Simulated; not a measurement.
Computed with DFT PBE, scalar-relativistic, plane waves, PAW. Settings: cutoff 420 eV, Γ-centred meshes spaced at most about 0.3 Å⁻¹, and about 0.25 Å⁻¹ or finer for metals (2π included), Gaussian smearing. No spin polarisation.

All energies are static (0 K, no zero-point motion).

Compare these two cells of Na₅ZrO₂, each relaxed at this level.

A.

Space group P-4m2 (No. 115). a = 4.189 Å, b = 4.189 Å, c = 14.152 Å, α = 90.00°, β = 90.00°, γ = 90.00°
```tsv
atom	site	symmetry	x	y	z
Na	1b	-4m2	0.5000	0.5000	0.0000
Na	2e	2mm.	0.0000	0.0000	0.6226
Na	2f	2mm.	0.5000	0.5000	0.7751
Zr	1a	-4m2	0.0000	0.0000	0.0000
O	2g	2mm.	0.0000	0.5000	0.9792
```

B.

Space group I4/mmm (No. 139). a = 4.651 Å, b = 4.651 Å, c = 18.251 Å, α = 90.00°, β = 90.00°, γ = 90.00°
```csv
atom,site,symmetry,x,y,z
Na,8g,2mm.,0.0000,0.5000,0.1444
Na,2b,4/mmm,0.5000,0.5000,0.0000
Zr,2a,4/mmm,0.0000,0.0000,0.0000
O,4e,4mm,0.0000,0.0000,0.1099
```

Problem. Which would you expect to be lower, and how large is the difference?

Solution. A is lower, by 103 meV/atom. A has space group P-4m2 (No. 115), 31.0 Å³/atom and no gap on its mesh; B has space group I4/mmm (No. 139), 24.7 Å³/atom and no gap. Counting Na or Zr atoms around O (for each partner element, those within 1.25 times its shortest distance or 1.15 times the sum of covalent radii, where it is the nearest in units of that sum or under 1.3; a plus sign parts groups by distance over the sum of covalent radii), A has O 4 and B has O 1+4. The lower one is the more open, so pressure narrows the difference. Both come from invented guesses. The lowest form computed isn't among them: it has space group P-3m1 (No. 164), 23.4 Å³/atom and lies 183 meV/atom below the best shown.

In P-4m2, I4/mmm an odd number of electrons in the primitive cell allows no gap without spin; a larger cell or a magnetic state could open one. A magnetic state wasn't ruled out in cells without spin, among them P-4m2, I4/mmm. Cells relaxed within their symmetry can be saddle points. Some types were kept out of the candidates beforehand, so the set may lack a known form.
